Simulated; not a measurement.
input.yaml

```yaml
crystal:
  lattice:
    - [0.0, 2.6198238706, 2.6198238706]
    - [2.6198238706, 0.0, 2.6198238706]
    - [2.6198238706, 2.6198238706, 0.0]
  atoms:
    - { symbol: Cr, position: [0.125, 0.125, 0.125], spin: -2.06 }
    - { symbol: Cr, position: [0.875, 0.875, 0.875], spin: 2.06 }
hamiltonian:
  xc: blyp
  pseudopotentials:
    kind: paw
    paw:
      Cr: "pseudopotentials/Cr.paw"
basis:
  ecutwfc: 420
  fft_grid_basis: typed
kpoints:
  mp_grid: { grid: [12, 12, 12], shift: [0, 0, 0] }
magnetization:
  spin_polarized: true
scf:
  occupations: { method: fermi_dirac, width: 0.05 }
  lower_state_search: "off"
output:
  stress: true
  write_density: true
  write_potential: true
  elf: true
  volumetric_format: npy
```

Terminal output

```
Engine: dft, x86_64-unknown-linux-gnu
Pseudopotentials: kind: paw
Pseudopotential: Cr, paw, valence charge 14, recommended cutoff 420 eV (normal) 
Functional definition: BLYP
  parameter beta = 0.0042
  parameter a = 0.04918
  parameter b = 0.132
  parameter c = 0.2533
  parameter d = 0.349
  exchange = b88_x(beta = beta)
  correlation = lyp_c(a = a, b = b, c = c, d = d)
Crystal: 2 atoms, lattice volume = 35.962 Å³
Basis set: ecut = 420 eV, 725 PW (Γ), exchange–correlation on 50×50×50 points (8 copies of the dense FFT grid, shifted against one another)
Bands: 21, of which v1, the nominal top of the filled ones, is band 14 counted from 1 (13 counted from 0)
Symmetry: 24 space group operations
Space group: F-43m (ITA 216), of the structure as read, at distance tolerance 3.3e-5 Å
Magnetic group: BNS 227.130 (UNI 1632), of the structure as read, at distance tolerance 3.3e-5 Å
k-points: 72 of 1728 (time reversal used)
Non-local potential: Cr, projectors of the file, l = 0: 3, l = 1: 2, l = 2: 3, l = 3: 1
PAW form: soft (Blöchl's): semilocal exchange-correlation on the pseudo side does not see the compensation charge
PAW frozen core: Cr, regenerated for the run's functional, and the local potential with it (the file was generated under x = pbe(κ = 0.804, μ = 0.2195149727645171), c = pbe(β = 0.06672455060314922))
PAW one-centre angular grid: Cr, 590 points (default); XC on 64 Gauss nodes
Initial density: superposition of atomic densities (chi_scale 0.1, normalization cell)
Starting moments: Σ|m| = 4.12 μB on 2 of 2 sites
Starting magnetic order: antiferromagnet; an inversion exchanges its spin sublattices: spin-degenerate at every k-point
Initial wavefunctions: pseudopotential atomic-orbital guess
Functional: x = b88, c = lyp
SCF iter   1: F=—  HF=-6766.428535 eV  |F-HF|=—  |Δ(HF+E_count)|=         —  Δρ=5.79e-2 (↑5.79e-2 ↓5.79e-2)  dr2=2.63e0  dr2_m=3.43e-1  M=0.000 μB ∫|m|=3.598 μB  β_m=0.30  ethr=3.10e-3  ⟨swp⟩=3.1  Hψ=11369  notcnv=0
spin=Collinear: Kerker preconditioning applied to the charge; magnetization (m = ρ↑ − ρ↓) channel mixes plain (no charge-response kernel on spin).
SCF iter   2: F=—  HF=-6765.996858 eV  |F-HF|=—  |Δ(HF+E_count)|=   4.32e-1  Δρ=2.45e-2 (↑2.45e-2 ↓2.45e-2)  dr2=4.40e-1  dr2_m=5.67e-2  M=-0.000 μB ∫|m|=3.926 μB  β_m=1.00  ethr=3.10e-3  ⟨swp⟩=2.5  Hψ=6040  notcnv=0  defer=200
SCF iter   3: F=—  HF=-6766.040918 eV  |F-HF|=—  |Δ(HF+E_count)|=   4.41e-2  Δρ=1.75e-2 (↑1.75e-2 ↓1.75e-2)  dr2=4.05e-2  dr2_m=7.70e-2  M=0.000 μB ∫|m|=4.339 μB  β_m=1.00  ethr=1.57e-3  ⟨swp⟩=2.1  Hψ=4434  notcnv=0  defer=200
SCF iter   4: F=—  HF=-6766.026557 eV  |F-HF|=—  |Δ(HF+E_count)|=   1.44e-2  Δρ=5.31e-3 (↑5.29e-3 ↓5.31e-3)  dr2=3.37e-3  dr2_m=8.02e-3  M=-0.000 μB ∫|m|=4.492 μB  β_m=1.00  ethr=1.44e-4  ⟨swp⟩=2.2  Hψ=6276  notcnv=0  defer=180
SCF iter   5: F=—  HF=-6766.038525 eV  |F-HF|=—  |Δ(HF+E_count)|=   1.20e-2  Δρ=4.63e-3 (↑4.63e-3 ↓4.60e-3)  dr2=4.30e-3  dr2_m=6.30e-3  M=0.000 μB ∫|m|=4.604 μB  β_m=0.30  ethr=1.20e-5  ⟨swp⟩=2.6  Hψ=5373  notcnv=0  defer=180
Mixer restart at iter 5: flushing history
spin-set hold released at iteration 5 (site moments contracting): the magnetisation degrees of freedom join the quasi-Newton model from the next iteration; the mixer history was flushed
SCF iter   6: F=—  HF=-6766.056655 eV  |F-HF|=—  |Δ(HF+E_count)|=   1.81e-2  Δρ=5.12e-3 (↑5.07e-3 ↓5.12e-3)  dr2=3.86e-3  dr2_m=7.90e-3  M=-0.000 μB ∫|m|=4.649 μB  β_m=0.48  ethr=1.20e-5  ⟨swp⟩=1.1  Hψ=2971  notcnv=0  defer=180
SCF iter   7: F=—  HF=-6766.079089 eV  |F-HF|=—  |Δ(HF+E_count)|=   2.24e-2  Δρ=3.78e-3 (↑3.78e-3 ↓2.69e-3)  dr2=9.96e-4  dr2_m=3.22e-3  M=0.000 μB ∫|m|=4.792 μB  β_m=0.68  ethr=1.20e-5  ⟨swp⟩=2.0  Hψ=5337  notcnv=0  defer=180
SCF iter   8: F=—  HF=-6766.082413 eV  |F-HF|=—  |Δ(HF+E_count)|=   3.32e-3  Δρ=5.84e-3 (↑1.33e-3 ↓5.84e-3)  dr2=2.10e-2  dr2_m=1.72e-3  M=0.001 μB ∫|m|=4.881 μB  β_m=0.58  ethr=3.56e-6  ⟨swp⟩=2.0  Hψ=5295  notcnv=0  defer=180  recentre
SCF iter   9: F=—  HF=-6766.081726 eV  |F-HF|=—  |Δ(HF+E_count)|=   6.87e-4  Δρ=3.82e-3 (↑3.82e-3 ↓5.24e-4)  dr2=7.64e-3  dr2_m=9.15e-4  M=-0.001 μB ∫|m|=4.893 μB  β_m=0.51  ethr=3.56e-6  ⟨swp⟩=2.3  Hψ=5461  notcnv=0  defer=181
SCF iter  10: F=—  HF=-6766.081539 eV  |F-HF|=—  |Δ(HF+E_count)|=   1.87e-4  Δρ=1.76e-4 (↑1.58e-4 ↓1.76e-4)  dr2=1.49e-5  dr2_m=5.75e-6  M=0.000 μB ∫|m|=4.929 μB  β_m=0.75  ethr=3.56e-6  ⟨swp⟩=2.0  Hψ=4365  notcnv=0  defer=182
SCF iter  11: F=—  HF=-6766.081411 eV  |F-HF|=—  |Δ(HF+E_count)|=   1.28e-4  Δρ=8.53e-5 (↑8.46e-5 ↓8.53e-5)  dr2=4.52e-6  dr2_m=8.09e-7  M=0.000 μB ∫|m|=4.933 μB  β_m=0.88  ethr=5.34e-8  ⟨swp⟩=2.0  Hψ=3843  notcnv=0  defer=182
SCF iter  12: F=—  HF=-6766.081413 eV  |F-HF|=—  |Δ(HF+E_count)|=   2.62e-6  Δρ=1.77e-5 (↑1.73e-5 ↓1.77e-5)  dr2=2.94e-7  dr2_m=1.14e-8  M=0.000 μB ∫|m|=4.935 μB  β_m=0.93  ethr=1.62e-8  ⟨swp⟩=2.0  Hψ=3721  notcnv=0  defer=182
SCF iter  13: F=—  HF=-6766.081413 eV  |F-HF|=—  |Δ(HF+E_count)|=   8.87e-8  Δρ=9.30e-6 (↑8.57e-6 ↓9.30e-6)  dr2=1.20e-7  dr2_m=5.34e-9  M=0.000 μB ∫|m|=4.935 μB  β_m=0.96  ethr=3.57e-10  ⟨swp⟩=11.1  Hψ=16680  notcnv=0
SCF iter  14: F=-6766.081413 eV  HF=-6766.081413 eV  |F-HF|=2.18e-9  |Δ(HF+E_count)|=   7.09e-9  Δρ=2.11e-6 (↑2.11e-6 ↓1.96e-6)  dr2=8.43e-9  dr2_m=8.08e-11  M=0.000 μB ∫|m|=4.935 μB  ethr=3.57e-10  ⟨swp⟩=6.5  Hψ=12587  notcnv=0
SCF 1 converged in 14 iterations: F = -6766.081413 eV  dr2 = 8.43e-9
SCF converged after 14 iterations
Magnetization: 0.0000 μB (14.0000 up, 14.0000 down)
Absolute magnetization: 4.9350 μB (∫|ρ↑−ρ↓|, with the PAW one-centre terms)
Spin contamination: 1.9049 ħ² per cell (⟨S²⟩ above its minimum at these occupations)
Per-site moments (μB) at R_I (Å): [(-2.194969121151515, 0.9358940354694462), (2.1949676530543503, 0.9358940354694462)]
Free energy (F): -6766.081413 eV
Harris-Foulkes:  -6766.081413 eV  (|F-HF|=2.18e-9)
Internal energy: -6766.072523 eV  (E = F + TS)
E sigma→0 (E₀):  -6766.076968 eV
Entropy (-TS):   -0.008890 eV (-4.445 meV/atom)
Fermi energy:    11.503768 eV
--- Per-component energies (eV) ---
  E_band       = -478.128890
  E_kinetic    = 691.535618
  E_local      = -3572.368681  (includes V_loc(G=0)·N_el)
  E_nonlocal   = 171.868674
  E_hartree    = 1537.815222
  E_xc         = -273.088593
  E_vxc        = -346.891697  (∫ρ·V_xc dr)
  E_paw        = -2420.272179  (= ΣΔE_a)
  E_vpaw       = -497.908403  (= ΣTr[D̂ρ^β])
  E_aug_tail   = 0.000698  (compensation charges beyond the density's cutoff)
  E_ewald      = -2901.592863
  E_core_change = 0.029581  (= ΣΔE_core)
  E_smearing   = -0.008890  (= −TS)
  E_closure    = 0.000000  (closes the sum)
  Σ components = -6766.081413   (vs F -6766.081413, Δ=0.00e0)
--- Stress (GPa, compression-positive) ---
        6.286331      -0.000000       0.000000
       -0.000000       6.286331      -0.000000
        0.000000      -0.000000       6.286331
  P = ⅓ Tr σ = 6.2863 GPa (62.863 kbar)
--- Band table (eV; the first three rows and the last of 144) ---
  k-point 0 ↑: bands = ["-60.0479", "-57.5651", "-31.5649", "-31.5649", "-31.5649", "-29.0974", "-29.0974", "-29.0974", "6.1167", "10.0978", "10.0978", "10.3788", "10.3788", "10.3788", "12.9631", "12.9631", "12.9631", "14.8610", "14.8610", "24.8521", "24.8521"]
  k-point 1 ↑: bands = ["-60.0470", "-57.5662", "-31.5664", "-31.5664", "-31.5651", "-29.0981", "-29.0958", "-29.0958", "6.2442", "10.0284", "10.0284", "10.3768", "10.4751", "10.4751", "12.8642", "12.9696", "12.9696", "14.8529", "14.8529", "22.8814", "24.1784"]
  k-point 2 ↑: bands = ["-60.0444", "-57.5691", "-31.5706", "-31.5706", "-31.5657", "-29.1000", "-29.0915", "-29.0915", "6.6172", "9.9461", "9.9461", "10.3783", "10.6186", "10.6186", "12.5846", "13.0064", "13.0064", "14.8270", "14.8270", "20.7813", "23.4296"]
  k-point 71 ↓: bands = ["-60.0294", "-57.5868", "-31.6201", "-31.6160", "-31.5226", "-29.1465", "-29.0514", "-29.0463", "9.2138", "9.2359", "10.4091", "10.9205", "10.9556", "11.5288", "12.1455", "12.6209", "14.7272", "15.0199", "15.5665", "15.5692", "15.7371"]
```

The BLYP equation of state behind this (2 atoms in its input) took 6.4 s on 2 threads of AMD EPYC 9R14 (Zen 4). The host was shared, and the program was a development build.
